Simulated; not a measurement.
Method: DFT PBE, scalar-relativistic, plane waves, PAW. Cutoff 420 eV, Γ-centred meshes of about 0.25 Å⁻¹ or finer for metals and 0.3 Å⁻¹ for insulators (2π included), Gaussian smearing. No spin polarisation.

These are static total energies at zero pressure.

Two forms of Ca2GeN2 were relaxed alike.

A. Space group Imm2 (No. 44), orthorhombic, a = 3.565 Å, b = 12.237 Å, c = 3.738 Å. Ca is surrounded by 3 N at 2.40–2.45 Å, 2 N at 2.74 Å and 2 Ge at 3.05 Å; around Ge lie 2 N at 1.86 Å and 4 Ca at 3.05 Å; N is surrounded by 1 Ge at 1.86 Å, 3 Ca at 2.40–2.45 Å and 2 Ca at 2.74 Å.

B. Space group Immm (No. 71), orthorhombic, a = 4.103 Å, b = 4.910 Å, c = 10.240 Å. Ca has 4 N at 2.43–2.46 Å and 2 Ge at 3.16 Å; Ge is surrounded by 2 N at 1.83 Å and 4 Ca at 3.16 Å; N has 1 Ge at 1.83 Å and 4 Ca at 2.43–2.46 Å.

Question: Which is lower in energy, and by how much?

Answer: A is lower, by 242 meV/atom. A has space group Imm2 (No. 44), 16.3 Å³/atom and a gap of 0.09 eV on its mesh; B has space group Immm (No. 71), 20.6 Å³/atom and no gap. Counting N atoms around Ca and Ge (those within 1.25 times the shortest such distance or 1.15 times the sum of covalent radii, 1.27 where that leaves under three; a plus sign parts nearer from farther groups), A has Ca 3+2, Ge 2 and B has Ca 4, Ge 2. The denser one is the lower, and pressure would at first widen the difference. Both come from trial cells of a structure search. The part of the Crystallography Open Database at hand lists Ca2GeN2 in space group No. 135, which no cell shown has.

Kohn–Sham gaps at this level usually fall short of measured ones. Small gaps are read on the mesh alone, and bands can cross between its points. With atoms moved at random, A (by 8 meV/atom) fell into a lower structure. B had no clear such test and can be a saddle point.

Wall time of the runs, where recorded: PBE cell relaxation (2 runs, 5 atoms), 3 to 11 min each on one thread; PBE phonon run, 15 min on 3 threads. They ran on Arm Neoverse V2. Launch command of the longest: `dft run input.yaml --threads 3 --pin off --max-ram 7680MiB --backend cpu --events-out ev --progress --plain --runs-dir out`. The times give a sense of scale, and aren't a controlled comparison. The hosts were shared, so the times are rough. The program was a development build.
